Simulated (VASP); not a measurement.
A run of VASP 6.6.1 is set up as follows.

File INCAR:

```
SYSTEM = SnO2
PREC     = Accurate       ! precision mode
ENCUT    = 520            ! plane-wave cutoff, eV
EDIFF    = 1E-6           ! SCF threshold, eV
ISMEAR   = -1             ! smearing method
SIGMA    = 0.05           ! smearing width, eV
LREAL    = .FALSE.        ! projectors in reciprocal space
LASPH    = .TRUE.         ! aspherical terms in the spheres
NELM     = 100            ! most SCF steps
ALGO     = Normal         ! electronic algorithm
ISIF     = 2              ! what is computed and relaxed
LWAVE    = .FALSE.        ! write WAVECAR
LCHARG   = .TRUE.         ! write CHGCAR
GGA      = PE             ! functional
LELF     = .TRUE.         ! ELF
LVHAR    = .TRUE.       
NBANDS   = 35             ! bands
```

KPOINTS

```
regular mesh
0
G
  3 5 1
  0 0 0
```

Contents of POSCAR:

```
SnO2
1.0
    4.7489690000      0.0000000000      0.0000000000
   -0.0259000000      3.1752170000      0.0000000000
    0.0000000000      0.0000000000     16.8598400000
Sn O
2 4
Direct
    0.0279032400      0.0165491051      0.0275467027
    0.5007592299      0.4980717853      0.1765497775
    0.4077036985     -0.0711882054      0.0959751694
    0.7926633567      0.5061663502      0.0612021229
    0.7229021785      0.0306577472      0.2267244529
    0.1250365085      0.4914479861      0.2263546392
```

Potentials or basis: VASP PAW PBE potentials, release 64 (Sn_d, O).

The run is started by

```sh
$ cat potpaw_PBE.64/Sn_d/POTCAR potpaw_PBE.64/O/POTCAR > POTCAR
$ mpirun -np 1 vasp_std > vasp.out
```

(1) Predict the largest force.

(2) What does it give for the band gap on the k mesh?

Results:

(1) 3.363 eV/Å.

(2) none (metal or under the smearing width).

Caveat: the k mesh is coarse (spacing up to 0.44 Å⁻¹), so the values aren't converged.

The PBE single point behind this (6 atoms in its input) needed 76 s (wall time) on one MPI rank of Intel Xeon 6975P-C (Granite Rapids). The host was shared, so the time is rough.
